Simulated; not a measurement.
Structure: AlIn3N4, ordered on the zincblende lattice (Cm) with 8 atoms a cell, at its r2SCAN minimum. The symmetry is Cm (No. 8, monoclinic); conventional cell a = 11.358 Å, b = 3.406 Å, c = 5.942 Å, β = 99.9°, 14.15 Å³ an atom. Around Al lie 4 N at 1.88–1.98 Å; around In lie 4 N at 2.14–2.22 Å; around In lie 4 N at 2.12–2.17 Å; around In lie 4 N at 2.12–2.18 Å; around N lie 2 Al at 1.98 Å and 2 In at 2.18–2.22 Å; around N lie 1 Al at 1.91 Å and 3 In at 2.17–2.18 Å; around N lie 1 Al at 1.88 Å and 3 In at 2.14–2.15 Å; around N lie 4 In at 2.12–2.14 Å.

```xyz
8
Lattice="5.6791 -1.7032 0.0058 5.6791 1.7032 0.0058 -1.0266 0.0000 5.8524" Properties=species:S:1:pos:R:3 pbc="T T T"
Al    0.0006    0.0000   -0.0098
In    5.1651    0.0000    2.9293
In    2.1064    0.0000    4.4503
In    8.2160    0.0000    1.4051
N     6.0930    0.0000    0.9159
N    -0.0502    0.0000    4.1951
N     8.4792    0.0000    5.5433
N     3.0544    0.0000    2.5551
```

3 runs of a PAW code on this cell differ in the functional (and in the settings that go with it). Levels are in eV from each run's valence top; v1 is the last filled band, c1 the first empty one.

Run A, mean stress -1.2 GPa (compression positive):
```
point     v4     v3     v2     v1    c1    c2
    Γ  -0.83  -0.27  -0.09   0.00  1.25  4.77
    C  -2.39  -1.99  -1.56  -1.09  5.05  5.87
   Y₂  -0.86  -0.49  -0.32  -0.26  3.70  3.76
```

Run B, mean stress +4.0 GPa (compression positive):
```
point     v4     v3     v2     v1    c1    c2
    Γ  -0.76  -0.28  -0.10   0.00  0.26  3.53
    C  -2.23  -1.83  -1.45  -1.02  3.88  4.64
   Y₂  -0.83  -0.46  -0.31  -0.24  2.55  2.65
```

Run C, mean stress -1.4 GPa (compression positive):
```
point     v4     v3     v2     v1    c1    c2
    Γ  -0.84  -0.26  -0.08   0.00  1.91  5.50
    C  -2.42  -2.01  -1.57  -1.10  5.78  6.61
   Y₂  -0.86  -0.50  -0.32  -0.27  4.42  4.48
```

Question: Match the runs to PBE, HSE06, PBE0.

Answer: A is HSE06, B is PBE, C is PBE0. In order of the gap: PBE 0.26, HSE06 1.25, PBE0 1.91 eV.

The cell comes from a prototype generator: it can be a known phase or a hypothetical one. Spin polarisation is off.

No spin-orbit coupling is included; it can move band edges with weight on the heavy atoms by tenths of an eV.

The program warns that its thresholds are loose for a hybrid's stress.

The meshes of the hybrids are coarse, so their gaps aren't converged to the digits shown.

Wall times with 8 atoms in the input: PBE band structure, 20 s on 2 threads; HSE06 single point, 47 s on one NVIDIA H100 GPU, with 2 threads; PBE0 single point, 76 s on one NVIDIA H100 GPU, with 2 threads; PBE relaxation, 94 s on 2 threads; r2SCAN relaxation, 95 s on 2 threads. They ran on 2 threads of AMD EPYC 7R13 (Zen 3), plus one NVIDIA H100 GPU for 2 of the runs. Launch command of the longest: `dft run input.yaml --threads 2 --pin off --max-ram 18432MiB --backend cpu --events-out ev --progress --plain --runs-dir out`. This isn't a like-for-like benchmark. The hosts were shared, and the program was a development build.
